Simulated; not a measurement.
This is a single-point calculation with the program on SnSe in the rocksalt structure; the level of theory is HSE06+SOC. Cell and atoms come from a relaxation with r2SCAN.

```yaml
crystal:
  lattice:
    - [0.0, 3.0021130771, 3.0021130771]
    - [3.0021130771, 0.0, 3.0021130771]
    - [3.0021130771, 3.0021130771, 0.0]
  atoms:
    - { symbol: Sn, position: [0.0, 0.0, 0.0] }
    - { symbol: Se, position: [0.5, 0.5, 0.5] }
kpoints:
  mp_grid: { grid: [4, 4, 4] }
  band_path:
    path:
      - [0.0, 0.0, 0.0]
      - [0.5, 0.0, 0.5]
      - [0.625, 0.25, 0.625]
      - [0.375, 0.375, 0.75]
      - [0.5, 0.5, 0.5]
      - [0.5, 0.25, 0.75]
      - [-0.052246, -0.051758, 0.484131]
      - [-0.057292, -0.041911, 0.479818]
      - [0.5, 0.475, 0.525]
    npoints: 1
hamiltonian:
  xc: hse06
scf:
  occupations: { method: fermi_dirac, width: 0.02 }
  n_extra_bands: 8
magnetization:
  noncollinear: true
  spin_orbit: true
output:
  eigenvalues: true
```

The output follows, shortened, with numbered blanks.
```
Functional definition: HSE06
  parameter a = 0.25
  parameter omega = 0.11/bohr
  exchange = pbe_x - a*pbe_x_sr(omega) + a*exact_x_sr(omega)
  correlation = pbe_c
Crystal: 2 atoms, lattice volume = 54.114 Å³
Basis set: ecut = 420 eV, 1067 PW (Γ)
Bands: 38, of which v1, the nominal top of the filled ones, is band 30 counted from 1 (29 counted from 0)
Symmetry: 48 space group operations + 48 with time reversal
Magnetic group: BNS 225.117 (UNI 1619)
k-points: 8 of 64
[warm-up without exact exchange]
SCF 1 stopped early in 5 iterations: F = -11496.510631 eV  dr2 = 2.80e-5
[exact exchange on]
Exchange kernel: α = 0.2500, screened, ω = 0.2079 Å⁻¹, Wigner–Seitz truncation, v(0) = 1034.0729 eV·Å³, q-mesh 4×4×4
SCF 2 stopped early in 6 iterations: F = -11496.850940 eV  dr2 = 4.16e-6
hybrid outer 1: dexx = +6.060e-3 eV, tail = 7.96e-5 eV
SCF 3 converged in 4 iterations: F = -11496.850882 eV  dr2 = 8.06e-8
hybrid outer 2: dexx = +7.117e-7 eV, tail = 1.94e-7 eV, Δε = 4.99e-3 eV
Magnetization: |M| = 0.0000 μB,  M = (+0.0000, +0.0000, +0.0000) μB
Free energy (F): -11496.850882 eV
[1]
--- Band table (eV; the first three rows and the last of 8) ---
[2]
```

The rows of the band table are 0: (0, 0, 0) = Γ, 1: (0, 0, 1/4), 2: (0, 0, -1/2) = L, 7: (1/4, -1/2, -1/4) = W.

Problem. Give the withheld lines. They hold the Fermi energy and the band table.

Solution.
```
[1]
Fermi energy:    9.448848 eV
[2]
  k-point 0: bands = […, 3.5999, 3.5999, 6.0238, 6.0238, 6.5135, 6.5135, 6.5135, 6.5135, 13.4651, 13.4651, 14.3007, 14.3007, 14.3007, 14.3007, …]
  k-point 1: bands = […, 1.5168, 1.5168, 6.2709, 6.2709, 6.5923, 6.5923, 7.9715, 7.9715, 11.3612, 11.3612, 11.8703, 11.8703, 12.0918, 12.0918, …]
  k-point 2: bands = […, -0.0382, -0.0382, 6.4557, 6.4557, 6.7347, 6.7347, 9.1546, 9.1546, 9.7431, 9.7431, 10.4169, 10.4169, 10.7849, 10.7849, …]
  k-point 7: bands = […, 1.3247, 1.3247, 3.5400, 3.5400, 3.5690, 3.5690, 8.0028, 8.0028, 10.8682, 10.8682, 14.3264, 14.3264, 14.4053, 14.4053, …]
```
Only the leading digits can be foreseen; the rest is this run's record.

Command: `dft run input.yaml --threads 2 --pin off --max-ram 2211MiB --backend cpu --events-out ev --progress --plain --runs-dir out`.

Problem. What wall time did it need on 2 threads of Arm Neoverse N1 (shared host), load about 0.4 per core, and how much host memory at the peak?

Solution. About 5.3 min, with a peak of 1.3 GiB.

No magnetic order. The prototype was imposed, so other structures may be more stable.
